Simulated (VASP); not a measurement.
Input of a VASP 6.6.1 run:

INCAR

```
SYSTEM = CdHg3Te4
PREC = Accurate ; ENCUT = 520
EDIFF = 1E-6 ; ISMEAR = 0
SIGMA = 0.1 ; LREAL = .False.
LASPH = .True. ; NELM = 100
ALGO = Fast ; ISIF = 2
LWAVE = .False. ; LCHARG = .False.
GGA = PS ; NBANDS = 46
```

The input KPOINTS:

```
regular mesh
0
Gamma
  4 4 2
  0 0 0
```

POSCAR

```
CdHg3Te4
1.0
   -3.2880165400      3.2880165400      0.0000000000
   -3.2880165400     -6.5760330800      3.2880165400
    3.2880165400      3.2880165400      6.5760330800
Cd Hg Te
1 3 4
Direct
    0.0000000000      0.0000000000      0.0000000000
    0.7500000000      0.5000000000      0.2500000000
    0.5000000000      0.0000000000      0.5000000000
    0.2500000000      0.5000000000      0.7500000000
    0.5625000000      0.1250000000      0.1875000000
    0.3125000000      0.6250000000      0.4375000000
    0.0625000000      0.1250000000      0.6875000000
    0.8125000000      0.6250000000      0.9375000000
```

Potentials or basis: VASP PAW PBE potentials, release 64 (Cd, Hg, Te).

The run is started by

```bash
$ cat potpaw_PBE.64/Cd/POTCAR potpaw_PBE.64/Hg/POTCAR potpaw_PBE.64/Te/POTCAR > POTCAR
$ mpirun -np 1 vasp_std > vasp.out
```

What does it give for the band gap on the k mesh?

None (metal or under the smearing width).

Estimate the pressure.

-1.1 GPa.

What does it give for the largest force?

0.056 eV/Å.

Stress tensor (GPa, compression positive):
```
-1.01 -0.17  0.02
-0.17 -1.01  0.02
 0.02  0.02 -1.13
```

Caveat: the k mesh is coarse (spacing up to 0.40 Å⁻¹), so the values aren't converged; the PAW data sets were made with another functional, which shifts forces and pressure a little. Spin-orbit coupling is left out, which matters for the levels of Hg, Te.

Timing: the PBEsol single point behind this (8 atoms in its input) needed 3.2 min (wall time) on one MPI rank of AMD EPYC 7R13 (Zen 3). The host was shared with other jobs.
